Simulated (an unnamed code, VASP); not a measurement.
Two plane-wave programs on EuS

```
Eu S
1.0
     0.00000    2.97850    2.97850
     2.97850    0.00000    2.97850
     2.97850    2.97850    0.00000
Eu S
1 1
Direct
  0.50000 0.50000 0.50000
  0.00000 0.00000 0.00000
```

Alike in both runs: task single point; functional r2SCAN; k mesh 6 × 6 × 6; occupations gaussian, width 0.05 eV; no spin polarisation; Hubbard terms Eu f U = 3.0 eV.

|  | VASP | unnamed code |
| --- | --- | --- |
| version | VASP 6.6.1 | unnamed code |
| potentials or method | VASP PAW PBE potentials, release 64 (Eu, S) | scalar-relativistic, plane waves, PAW |
| plane-wave cutoff (eV) | 520 | 500 |
| valence electrons in the cell | 23 | 23 |

VASP gave:

| Property | Result |
| --- | --- |
| gap on the k mesh at the Fermi level (eV) | none |
| pressure (GPa) | -10.0 |

Task: What did the unnamed code give for the same quantities?

Result: gap on the k mesh at the Fermi level (eV): none; pressure (GPa): -9.7.

The programs project onto different local orbitals, so the same U acts differently. A gap of «none» marks a metal or a gap that the smearing closes. The unnamed code warned: «filled_band_counts_differ_across_k_points».

Caveats: the PAW data sets were made with another functional, which shifts forces and pressure a little (VASP); the run has no spin polarisation; U without spin polarisation on a metal has little footing. Spin polarisation is off, so any magnetic state and its effect on volume and gap are missing. The runs have no spin-orbit coupling, so splittings on Eu are missing.

Cost of the runs:

- unnamed code: 5.2 s of wall time on 2 threads of an Arm Neoverse V2, started by `dft run input.yaml --threads 2 --pin off --max-ram 3072MiB --backend cpu --events-out ev --progress --plain --runs-dir out`.

Each run was timed once on a shared host, so it is rough. A time includes anything else that the run computed. The unnamed code was a development build.
